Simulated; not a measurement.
Computed with an electronic-structure code, DFT PBE, scalar-relativistic, plane waves, PAW. Settings: cutoff 420 eV, Γ-centred meshes spaced at most about 0.3 Å⁻¹, and about 0.25 Å⁻¹ or finer for metals (2π included), Gaussian smearing. Collinear spin in cells that started with moments and kept them past the coarse steps, no spin elsewhere.

All energies are static (0 K, no zero-point motion).

Two forms of V2MoSe6 were relaxed alike.

A. (site moments V 0.6 (×2) μB)

Space group P-3m1 (No. 164). a = 3.329 Å, b = 3.329 Å, c = 21.275 Å, α = 90.00°, β = 90.00°, γ = 120.00°
```
atom  site  symmetry       x       y       z
   V    2c       3m.  0.0000  0.0000  0.3349
  Mo    1a      -3m.  0.0000  0.0000  0.0000
  Se    2d       3m.  0.3333  0.6667  0.0798
  Se    2d       3m.  0.3333  0.6667  0.4092
  Se    2d       3m.  0.3333  0.6667  0.7395
```

B. (site moments V 0.9 (×2) μB)

Space group P-6m2 (No. 187). a = 3.333 Å, b = 3.333 Å, c = 25.978 Å, α = 90.00°, β = 90.00°, γ = 120.00°
| atom | site | symmetry | x | y | z |
| --- | --- | --- | --- | --- | --- |
| V | 2h | 3m. | 0.3333 | 0.6667 | 0.7172 |
| Mo | 1e | -6m2 | 0.6667 | 0.3333 | 0.0000 |
| Se | 2h | 3m. | 0.3333 | 0.6667 | 0.0641 |
| Se | 2i | 3m. | 0.6667 | 0.3333 | 0.7788 |
| Se | 2i | 3m. | 0.6667 | 0.3333 | 0.3444 |

Question: Which form is favoured at zero pressure, and by what margin per atom?

Answer: B is lower, by 89 meV/atom. A has space group P-3m1 (No. 164), 22.7 Å³/atom and no gap on its mesh; B has space group P-6m2 (No. 187), 27.8 Å³/atom and a gap of 0.05 eV. In A, around V lie 6 Se at 2.49 Å; Mo is surrounded by 6 Se at 2.56 Å; Se on its first site is surrounded by 3 Mo at 2.56 Å; 2 more sites not described. In B, V has 6 Se at 2.50 Å; Mo has 6 Se at 2.54 Å; around Se on its first site lie 3 Mo at 2.54 Å; 2 more sites not described. Both come from invented guesses.

No dispersion correction is applied, so the spacing and binding between layers, chains or molecules are poorly described (P-3m1, P-6m2), and this can change margins and order among such cells. No Hubbard U is applied to the 3d shell of V. The magnetic state reached may not be the lowest. Cells relaxed within their symmetry can be saddle points. Some structure types and database cells were kept out of the candidates from the start, so a known form may be missing.

Of two of the runs behind this (PBE cell relaxation; inputs of 9 atoms), the shorter took 15 min of wall time and the longer 45 min, on one thread of AMD EPYC 7571 or Arm Neoverse V2. Launch command: `dft run input.yaml --threads 1 --pin off --max-ram 2560MiB --backend cpu --events-out ev --progress --plain --runs-dir out`. The hosts were shared with other jobs. The program was a development build.
